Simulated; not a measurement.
**Structure relaxation of V3Co**

Theory: DFT PBE, scalar-relativistic, plane waves, PAW. Cutoff 420 eV, Γ-centred k mesh, Gaussian smearing, no spin polarisation in the final step.

V3Co was placed on the Cu3Au (L1_2) structure type (Pm-3m, No. 221), with Co in place of Au, V in place of Cu, at a guessed volume.

```xyz
4
Lattice="3.6546 0.0000 0.0000 0.0000 3.6546 0.0000 0.0000 0.0000 3.6546" Properties=species:S:1:pos:R:3 pbc="T T T"
V     0.0000    1.8273    1.8273
V     1.8273    0.0000    1.8273
V     1.8273    1.8273    0.0000
Co    0.0000    0.0000    0.0000
```

Cell and atoms relax at zero pressure; the relaxation can't lower the symmetry of the start. After a coarse first stage the cell is made exact in the group found at 0.06 Å.

The zero of energy is the elements' standard structures at the same level; no fitted shifts are applied.

(1) Which crystal results?

(2) What are its volume, energy, density and gap?

## Answers

(1) It keeps Pm-3m (No. 221). The result has the Cu3Au (L1_2) structure. Conventional cell: a = 3.709 Å. V is coordinated by 4 Co at 2.62 Å and 8 V at 2.62 Å; around Co lie 12 V at 2.62 Å.

```cif
data_structure
_symmetry_space_group_name_H-M 'Pm-3m'
_symmetry_Int_Tables_number 221
_cell_length_a 3.7088
_cell_length_b 3.7088
_cell_length_c 3.7088
_cell_angle_alpha 90.000
_cell_angle_beta 90.000
_cell_angle_gamma 90.000
_cell_volume 51.01
loop_
_atom_site_label
_atom_site_type_symbol
_atom_site_symmetry_multiplicity
_atom_site_Wyckoff_symbol
_atom_site_fract_x
_atom_site_fract_y
_atom_site_fract_z
_atom_site_occupancy
V1 V 3 c 0.00000 0.50000 0.50000 1
Co1 Co 1 a 0.00000 0.00000 0.00000 1
```

(2) The volume per atom is 12.75 Å³. The density is 6.89 g/cm³, the energy over the elements is 0.07 eV/atom and the gap on the 12×12×12 mesh is 0 eV (a metal).

The final run used a 12×12×12 mesh on its 4-atom cell and 0.10 eV smearing. The k mesh leaves about 4 meV/atom of noise in metals. A structure relaxed within its symmetry needn't be a true minimum.

Cost: 3 runs of about 0.84 core-minutes in all, on Arm Neoverse V1 (shared hosts).